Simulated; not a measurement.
Calculated gradients around a point defect for SiC with Ta replacing Si

Defect: Ta replacing Si, cell charge +1, 32 atoms; a supercell of SiC (wurtzite type, P6_3mc) built from an entry of the Crystallography Open Database (COD), with the ions relaxed around the defect (PBE).

Space group P3m1 (No. 156); a = 6.1520, c = 10.0960 Å, γ = 120.00°.

```
site  Wyckoff  site symmetry       x       y       z
  Ta       1a            3m.  0.0000  0.0000  0.0009
 Si2       1a            3m.  0.0000  0.0000  0.5023
 Si3       3d            .m.  0.9984  0.4992  0.0039
 Si4       3d            .m.  0.9987  0.4993  0.5021
 Si9       3d            .m.  0.1689  0.8311  0.2562
Si10       3d            .m.  0.1687  0.8313  0.7472
Si15       1c            3m.  0.6667  0.3333  0.2535
Si16       1c            3m.  0.6667  0.3333  0.7516
 C17       1a            3m.  0.0000  0.0000  0.2012
 C18       1a            3m.  0.0000  0.0000  0.6922
 C19       3d            .m.  0.0003  0.5002  0.1909
 C20       3d            .m.  0.9981  0.4990  0.6890
 C25       3d            .m.  0.1672  0.8328  0.4423
 C26       3d            .m.  0.1773  0.8227  0.9344
 C31       1c            3m.  0.6667  0.3333  0.4399
 C32       1c            3m.  0.6667  0.3333  0.9403
```

One atom of each set is listed.

Method: Kohn–Sham DFT, r2SCAN, plane waves and PAW, scalar-relativistic, 500 eV cutoff, Γ-centred 4×4×2 k-points, Fermi–Dirac smearing 0.01 eV, cell charge +1.

Conventions: |V_zz| ≥ |V_yy| ≥ |V_xx|, η = (V_xx − V_yy)/V_zz, C_Q = eQV_zz/h.

Moments used: Q(181Ta) = 3170 mb. A dash for C_Q marks nuclei without such a moment.

The last gradient column comes from a run on the pure host: its own cell of 4 atoms at the same lattice, r2SCAN, 12×12×7 k-points, ions relaxed with PBE. Small differences can come from the two k-meshes.

Problem. List the sites by distance from the defect with their parameters.

Solution. The run is not spin-polarised.

```csv
site,atoms alike,distance (Å),V_zz (10²¹ V/m²),η,C_Q (MHz),V_zz (η) in the pure host
Ta,1,0.00,-0.16,0.00,-12.2,Si 0.37 (0.00)
C26,3,2.00,-1.55,0.08,–,0.20 (0.00)
C17,1,2.02,-1.57,0.00,–,0.20 (0.00)
Si3,3,3.08,1.44,0.29,–,0.37 (0.00)
C18,1,3.12,0.33,0.00,–,0.20 (0.00)
Si10,3,3.13,2.17,0.34,–,0.37 (0.00)
C31,1,5.68,0.25,0.00,–,0.20 (0.00)
Si4,3,5.90,0.44,0.39,–,0.37 (0.00)
```

The nearest sites are listed, then the nearest (where missing) and the farthest of each element: 8 of 16 sites, with |V_zz| up to 1.20 on the others.

Against the pure host, among the host's own atoms, the gradient tensor moves most on Si10 at 3.13 Å, by 1.81 along its most changed direction (V_zz from 0.37 to 2.17); on Si4, the farthest listed (5.90 Å), it moves by 0.12. On C26 and Si3 the largest value lies along another axis than in the host, so the two V_zz can't be compared directly. On C17 the defect's part outweighs the host's, and V_zz turns sign along the same axis.

The impurity has 4 C at 2.00–2.02 Å; also 1 C at 3.12 Å.

The defect repeats with the cell of 32 atoms, so it feels its images. Si3, C31 and Si4 lie about as near to a second image as to the first, so V_zz and η there (zeros too) aren't those beside a lone defect. The relaxation keeps the site symmetry 3m of the start, so the impurity can move only along its axis; a start off the site could end lower. A uniform background compensates the cell's charge. Without spin–orbit coupling the gradients at and beside Ta can be off by some per cent, at some sites by more. With these PAW files V_zz is typically within 2 to 3 % of all-electron values, but misses above 10 % occur on Ta. The cell keeps the host's lattice, and with the defect in it the r2SCAN pressure is 8 GPa (in a charged cell this depends on the convention for the mean potential).

Cost: of two timed runs behind this (inputs of 4 to 32 atoms), the shorter needed 21 s of wall time and the longer 83 s, on one thread of Arm Neoverse N1 or Arm Neoverse V1. Launch command: `dft run input.yaml --threads 1 --pin off --max-ram 3072MiB --backend cpu --events-out ev --progress --plain --runs-dir out`. The machines were shared with other jobs. The program was a development build.
